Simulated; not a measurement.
All numbers below come from DFT PBE, scalar-relativistic, plane waves, PAW. Settings: cutoff 420 eV, Γ-centred meshes spaced at most about 0.3 Å⁻¹, and about 0.25 Å⁻¹ or finer for metals (2π included), Gaussian smearing. No spin polarisation.

All energies are static (0 K, no zero-point motion).

Compare these two cells of BPd₄, each relaxed at this level.

1.

```
B Pd
1.0
     2.85534    0.00000    0.00000
     0.00000    4.36279    0.00000
     0.00000    0.00000    5.88724
B Pd
1 4
Direct
  0.50000 0.00000 0.86061
  0.50000 0.50000 0.87561
  0.00000 0.50000 0.33346
  0.00000 0.00000 0.61633
  0.50000 0.00000 0.19100
```

2.

```
B Pd
1.0
     5.41650    0.00000    0.00000
    -2.70825    4.69083    0.00000
     0.00000    0.00000    2.80854
B Pd
1 4
Direct
  0.66667 0.33333 0.00000
  0.49771 0.50229 0.50000
  0.49771 0.99542 0.50000
  0.00458 0.50229 0.50000
  0.00000 0.00000 0.00000
```

Question: Which would you expect to be lower, and how large is the difference?

Answer: Cell 2 is lower, by 92 meV/atom. Cell 1 has space group Pmm2 (No. 25), 14.7 Å³/atom and no gap on its mesh; cell 2 has space group P-6m2 (No. 187), 14.3 Å³/atom and no gap. Counting Pd atoms around B (those within 1.25 times the shortest such distance or 1.15 times the sum of covalent radii), cell 1 has B 5 and cell 2 has B 6. In cell 1, B has 3 Pd at 1.95–2.03 Å and 2 Pd at 2.18 Å; Pd on its first site is surrounded by 2 B at 2.18 Å and 10 Pd at 2.86–3.05 Å; Pd on its second site has 8 Pd at 2.74–2.86 Å and 2 Pd at 3.05 Å; 2 more sites not described. In cell 2, around B lie 6 Pd at 2.12 Å, 2 B at 2.81 Å and 3 Pd at 3.13 Å; Pd on a site of symmetry mm2 is surrounded by 2 B at 2.12 Å, 6 Pd at 2.67–2.81 Å and 4 Pd at 3.05 Å; around Pd on a site of symmetry -6m2 lie 2 Pd at 2.81 Å, 12 Pd at 3.05 Å and 3 B at 3.13 Å. Origin: cell 1, reached from a Materials Project cell; cell 2, invented.

Cells relaxed within their symmetry can be saddle points.
